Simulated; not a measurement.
Single point with r2SCAN, no spin polarisation. Cutoff 500 eV, PAW datasets, 5×4×5 Γ-centred k mesh, fermi-dirac filling (width 0.1 eV). The cell carries a charge of +1 e on a uniform background.

Computed maps in the lattice plane spanned by a (left to right, 6.54 Å, 20 points from zero) and c (bottom to top, 6.63 Å, 20 points from zero), 119° apart, at height 0.625 along b. The fields are smooth PAW ones with compensation charges, not the true ones near nuclei.

Valence density. Digits on a logarithmic scale: 0 up to 0.03 e/Å³, each further digit a factor of 1.6, 9 from 1.3 e/Å³ up:
```
35899999533445443333
35899985334677643323
35788753346899753223
34555433469999743233
33333333699999643333
33222334799997444554
32222335789875578875
32223334666655899985
33333334444458999985
44444333333479999974
67764332223589999854
89975322223589998557
99974322233578875579
99963323333455444699
99743333333333334799
86433455543322235789
54335788753322234666
33358999853322334444
33599999853323333333
34799999743333333333
```

ELF. Ten even steps from '0' (0.05) to '9' (0.86):
```
10699996101133210122
00599961002677631121
00256310037999841110
00000001279889830000
00001211597479610000
00023213798898101100
00133113899971058851
00111002687611899982
01110001343008988981
13421000110069737960
67762000100189889801
99983101100289998118
78983112100058860179
48962111100001100697
89730000000000003898
97300000000001114899
52001355200123113687
10016999610242101232
10169999610321000011
20499899401111000012
```

Problem. The cell is YLuO₂. Which atoms lie within 0.2 Å of this plane, and where (fractions of a and c)?

Solution. Lu at (0.25, 0.00), Y at (0.75, 0.50), O at (0.00, 0.30), O at (0.55, 0.75). The whole cell:
```
CELL_PARAMETERS angstrom
6.53829 0.00000 0.00000
0.00000 6.60773 0.00000
-3.19617 0.00000 5.81380
ATOMIC_POSITIONS crystal
Lu 0.25000 0.62500 0.00000
Lu 0.75000 0.12500 0.50000
Lu 0.75000 0.37500 0.00000
Lu 0.25000 0.87500 0.50000
Y 0.25000 0.12500 0.00000
Y 0.75000 0.62500 0.50000
Y 0.75000 0.87500 0.00000
Y 0.25000 0.37500 0.50000
O 0.00000 0.15000 0.20000
O 0.00000 0.65000 0.30000
O 0.00000 0.85000 0.80000
O 0.00000 0.35000 0.70000
O 0.45000 0.10000 0.75000
O 0.55000 0.60000 0.75000
O 0.55000 0.90000 0.25000
O 0.45000 0.40000 0.25000
```

Origin: a known structure type with other elements, at an estimated volume, so it need not be a known compound. Caveats: many states at the Fermi level without spin polarisation, so a magnetic state may lie lower; charged cell with a uniform background.

Cost: the run behind this (16 atoms in its input) took 3.6 min on one thread (processor not recorded). The program was a development build.
